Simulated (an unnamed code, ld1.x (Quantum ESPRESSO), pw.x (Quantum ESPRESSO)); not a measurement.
## Equation-of-state test of one TM potential (tantalum (Ta))

ld1.x (Quantum ESPRESSO) 7.5 input, shortened:

```
&input
   title='Ta', zed=73., rel=1, dft='PBE', iswitch=3,
   config='[Xe] 4f14 5d3 6s2 6p0'
 /
 &inputp
   pseudotype=2, tm=.true., lloc=0,
   nlcc=.true.
 /
3
6P  2  1   0.00   0.00  2.88  2.88  0.0
5D  3  2   3.00   0.00  2.45  2.45  0.0
6S  1  0   2.00   0.00  2.10  2.10  0.0
 &test
   configts(1)='5d3 6s2 6p0'
 /
```

Atomic tests: cutoffs needed: 30 Ry and 50 Ry (the cutoffs (Ry, on a coarse ladder) from which the occupation-weighted sum of valence levels, in a spherical-Bessel basis at the reference potential, stays within 10 and 1 mRy of its value at 400 Ry); ghost test: no extra level below or beside the all-electron valence levels (p, d, s, f tested) (spherical-Bessel basis up to 400 Ry, 20 bohr box); largest excitation error: -240 meV (all-electron minus pseudo) for 5d2 6s0 6p0, out of 7 test configurations.

Crystal test: bcc Ta in pw.x 7.5, no spin, 14³ k-points, Fermi–Dirac smearing 0.01 Ry, cutoffs 60/240 Ry. The reference is all-electron LAPW (unnamed code) with the same functional, mesh and smearing; V0 and B0 come from Birch–Murnaghan fits to the pressures at five volumes. Errors are pseudo minus all-electron; Δ is the rms difference of the E(V) curves that follow from these fits, minima aligned, over ±6 % about the mean V0. Mesh and smearing are coarse, so the numbers serve the comparison and aren't converged zero-temperature values; the lattice is a test structure that the element need not adopt.

All-electron: a0 = 3.321 Å (V0 = 18.31 Å³/atom), B0 = 193.2 GPa.

Task: How far does the potential miss the all-electron equation of state?

Result: mean pressure error (GPa): +1.46; a0 (Å): 3.328; a0 error (%): +0.23; B0 error (%): +2.1; Δ (meV/atom): 5.5. The largest radius (2.88 bohr) exceeds half the bond length (2.71 bohr), so the spheres overlap, which is one possible source of error among others.

| V (Å³/atom) | P all-electron (GPa) | P pseudo (GPa) |
| --- | --- | --- |
| 17.282 | 12.43 | 14.42 |
| 17.737 | 6.48 | 8.17 |
| 18.192 | 1.22 | 2.65 |
| 18.647 | -3.44 | -2.23 |
| 19.102 | -7.57 | -6.56 |

Task: At the middle volume, how do free energy and pressure move when the wave cutoff is lowered (ecutrho kept at four times it)?

Result:

```tsv
cutoff (Ry)	shift of F (meV/atom)	shift of P (GPa)
27	+53.5	-2.29
36	+13.2	-0.01
48	+5.5	-0.21
```

The run at the middle volume (104 k-points, 7 iterations) took about 12 s on one core of a shared host (Neoverse-V1, 32 threads, 247 GiB, load 21).
